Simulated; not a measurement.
input.yaml

```yaml
crystal:
  lattice:
    - [3.2966562651, 0.0, 0.0]
    - [0.0, 3.2966562651, 0.0]
    - [0.0, 0.0, 3.2966562651]
  atoms:
    - { symbol: Yb, position: [0.0, 0.0, 0.0] }
hamiltonian:
  xc: pbe
  pseudopotentials:
    kind: paw
    paw:
      Yb: "pseudopotentials/Yb.paw"
basis:
  ecutwfc: 420
  fft_grid_basis: typed
kpoints:
  mp_grid: { grid: [11, 11, 11], shift: [0, 0, 0] }
magnetization:
  spin_polarized: false
scf:
  occupations: { method: fermi_dirac, width: 0.1 }
  lower_state_search: "off"
output:
  stress: true
```

and its output:

```
Engine: dft, x86_64-unknown-linux-gnu
Pseudopotentials: kind: paw
Pseudopotential: Yb, paw, valence charge 24, recommended cutoff 420 eV (normal) 
Functional definition: PBE
  parameter kappa = 0.804
  parameter beta = 0.06672455060314922
  exchange = pbe_x(kappa = kappa, mu = beta*pi^2/3)
  correlation = pbe_c(beta = beta)
Crystal: 1 atoms, lattice volume = 35.828 Å³
Basis set: ecut = 420 eV, 739 PW (Γ)
Bands: 16, of which v1, the nominal top of the filled ones, is band 12 counted from 1 (11 counted from 0)
Symmetry: 48 space group operations
Space group: Pm-3m (ITA 221), of the structure as read, at distance tolerance 3.3e-5 Å
k-points: 56 of 1331
Non-local potential: Yb, projectors of the file, l = 0: 3, l = 1: 2, l = 2: 2, l = 3: 3
PAW form: soft (Blöchl's): semilocal exchange-correlation on the pseudo side does not see the compensation charge
PAW one-centre angular grid: Yb, 590 points (default); XC on 64 Gauss nodes
Initial density: superposition of atomic densities (neutral atoms: chi_scale 0, normalization atom), corrected by the library's trained network
Initial wavefunctions: pseudopotential atomic-orbital guess
Functional: x = pbe(κ = 0.804, μ = 0.2195149727645171), c = pbe(β = 0.06672455060314922)
SCF iter   1: F=—  HF=-13794.549456 eV  |F-HF|=—  |Δ(HF+E_count)|=         —  Δρ=9.16e-3  dr2=2.89e-2  ethr=1.77e-3  ⟨swp⟩=5.6  Hψ=4625  notcnv=0
SCF iter   2: F=—  HF=-13794.540048 eV  |F-HF|=—  |Δ(HF+E_count)|=   9.41e-3  Δρ=5.08e-3  dr2=9.77e-3  ethr=1.21e-4  ⟨swp⟩=1.9  Hψ=1852  notcnv=0
SCF iter   3: F=—  HF=-13794.538062 eV  |F-HF|=—  |Δ(HF+E_count)|=   1.99e-3  Δρ=3.02e-3  dr2=3.31e-3  ethr=4.07e-5  ⟨swp⟩=1.1  Hψ=905  notcnv=0
SCF iter   4: F=—  HF=-13794.537460 eV  |F-HF|=—  |Δ(HF+E_count)|=   6.02e-4  Δρ=2.86e-4  dr2=3.36e-5  ethr=1.38e-5  ⟨swp⟩=1.9  Hψ=1023  notcnv=0
SCF iter   5: F=—  HF=-13794.537448 eV  |F-HF|=—  |Δ(HF+E_count)|=   1.18e-5  Δρ=7.64e-5  dr2=1.35e-6  ethr=1.40e-7  ⟨swp⟩=2.1  Hψ=1610  notcnv=0
SCF iter   6: F=—  HF=-13794.537448 eV  |F-HF|=—  |Δ(HF+E_count)|=   2.84e-8  Δρ=4.55e-5  dr2=5.47e-7  ethr=5.63e-9  ⟨swp⟩=2.2  Hψ=1597  notcnv=0
SCF iter   7: F=—  HF=-13794.537448 eV  |F-HF|=—  |Δ(HF+E_count)|=   3.19e-8  Δρ=2.36e-5  dr2=1.64e-7  ethr=2.28e-9  ⟨swp⟩=1.0  Hψ=896  notcnv=0
SCF iter   8: F=-13794.537448 eV  HF=-13794.537448 eV  |F-HF|=8.42e-9  |Δ(HF+E_count)|=   1.99e-8  Δρ=6.37e-6  dr2=1.31e-8  ethr=4.17e-10  ⟨swp⟩=5.4  Hψ=3903  notcnv=0
SCF 1 converged in 8 iterations: F = -13794.537448 eV  dr2 = 1.31e-8
SCF converged after 8 iterations
Free energy (F): -13794.537448 eV
Harris-Foulkes:  -13794.537448 eV  (|F-HF|=8.42e-9)
Internal energy: -13794.458372 eV  (E = F + TS)
E sigma→0 (E₀):  -13794.497910 eV
Entropy (-TS):   -0.079075 eV (-79.075 meV/atom)
Fermi energy:    10.518498 eV
--- Per-component energies (eV) ---
  E_band       = -6.953012
  E_kinetic    = 354.560319
  E_local      = -6401.090825  (includes V_loc(G=0)·N_el)
  E_nonlocal   = 550.832116
  E_hartree    = 2787.805390
  E_xc         = -163.011461
  E_vxc        = -202.956833  (∫ρ·V_xc dr)
  E_paw        = -7354.316036  (= ΣΔE_a)
  E_vpaw       = 116.103513  (= ΣTr[D̂ρ^β])
  E_aug_tail   = 0.000003  (compensation charges beyond the density's cutoff)
  E_ewald      = -3569.237878
  E_smearing   = -0.079075  (= −TS)
  E_closure    = 0.000000  (closes the sum)
  Σ components = -13794.537448   (vs F -13794.537448, Δ=0.00e0)
--- Stress (GPa, compression-positive) ---
        1.116086       0.000000       0.000000
       -0.000000       1.116086       0.000000
        0.000000       0.000000       1.116086
  P = ⅓ Tr σ = 1.1161 GPa (11.161 kbar)
```

The PBE equation of state behind this took 2.3 s of wall time on one thread (processor not recorded). The program was a development build.
